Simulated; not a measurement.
B₃SbAs₂ as one 6-atom ordering (P3m1) on the zincblende lattice, relaxed with r2SCAN. The symmetry is P3m1 (No. 156, trigonal); a = 3.499 Å, c = 8.579 Å in the conventional setting, 15.16 Å³ an atom. Around As lie 4 B at 2.05–2.13 Å; around As lie 4 B at 2.07–2.13 Å; around Sb lie 4 B at 2.18–2.28 Å; around B lie 4 As at 2.07–2.13 Å; around B lie 3 As at 2.13 Å and 1 Sb at 2.28 Å; around B lie 1 As at 2.05 Å and 3 Sb at 2.18 Å.

```
CELL_PARAMETERS angstrom
3.49866 0.00000 0.00000
-1.74933 3.02993 0.00000
0.00000 0.00000 8.57882
ATOMIC_POSITIONS crystal
As 0.00000 0.00000 0.00490
As 0.33333 0.66667 0.32497
Sb 0.66667 0.33333 0.66855
B 0.33333 0.66667 0.08322
B 0.66667 0.33333 0.40279
B 0.00000 0.00000 0.76557
```

The questions ask for values computed with an electronic-structure code on this geometry. These are computed values for a non-magnetic cell that may be hypothetical; none is a measurement.

Task: Is there a gap with r2SCAN, and of what kind?

Result: r2SCAN gives an indirect gap of 0.86 eV, from Γ to k = (0, 0.398, 0.208); the least direct gap is 1.74 eV at Γ.

Task: How does the gap change from r2SCAN to PBE+SOC (12×12×4)?

Result: With PBE+SOC the valence top lies at Γ and the conduction bottom at k = (0, 0.398, 0.208), 0.64 eV higher; the smallest vertical gap, at Γ, is 1.45 eV. The gap differs by -0.22 eV from r2SCAN's.

Task: What does PBE0 give for the gap (6×6×2 mesh)?

Result: With PBE0 the valence top lies at Γ and the conduction bottom at k = (0, 0.398, 0.208), 1.95 eV higher; the smallest vertical gap, at Γ, is 2.97 eV. The gap differs by +1.09 eV from r2SCAN's.

Task: Roughly how does the cost of the PBE0 run (6×6×2) compare with r2SCAN's (12×12×4)?

Result: About 4 times as much (4 core-minutes against 50 core-seconds, on 4 threads of Arm Neoverse V1, with other jobs on the host).

Task: What do these levels agree on?

Result: All these functionals give a gap of the same kind, indirect.

Only the levels marked +SOC include spin-orbit coupling.

Where an edge lies off the special points, it is a point of the mesh or the k point where a search put PBE's edge or least direct gap, reused for the other functionals, whose own edges may lie a little apart.

Coordinates of k points refer to the reciprocal vectors of the primitive cell of the runs.

The meshes of the hybrids are coarse, so their gaps aren't converged to the digits shown.

PBE's own run along the path (0.76 eV) came before the search for the edges and missed one, so it isn't listed.
